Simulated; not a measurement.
**Al$_{2}$CdS$_{4}$, a known structure type with other elements, at an estimated volume**

```
S Al Cd
1.0
     0.00000    5.52793    0.00000
     5.52793    0.00000    0.00000
     2.76397    2.76397   -5.13645
S Al Cd
4 2 1
Direct
  0.40500 0.40500 0.73000
  0.59500 0.13500 0.27000
  0.86500 0.86500 0.73000
  0.13500 0.59500 0.27000
  0.75000 0.25000 0.50000
  0.50000 0.50000 0.00000
  0.00000 0.00000 0.00000
```

Single point with PBE, no spin polarisation. Cutoff 420 eV, PAW datasets, 5×5×5 Γ-centred k mesh, methfessel-paxton filling (width 0.0236 eV).

(1) Which atom feels the largest force, and which way?

(2) Is it stable against the elements?

(3) Metal or insulator? Give the gap.

(4) Which element gives electrons and which takes them?

Origin: a known structure type with other elements, at an estimated volume, so it need not be a known compound.

Answers

(1) The largest is on S1 (and as large on other atoms): 0.29 eV/Å, components (-0.08, 0.22, 0.17). It makes 94° with the line to a nearest neighbour, Al6 at 2.27 Å.

(2) -0.98 eV an atom against the elements' usual phases (free molecules for gases, crystals otherwise, with no correction for O₂ or N₂), so it is bound against them; other compounds may still compete. Relaxing would lower it.

(3) The gap is 2.91 eV, indirect (the least direct gap found is 2.94 eV).

(4) Bader charges in e: Al +2.26, Cd +0.87, S -1.34. In the mean Al gives up most and S takes most.

Cost: the run behind this (7 atoms in its input) took 63 s of wall time on one thread (processor not recorded). The program was a development build.
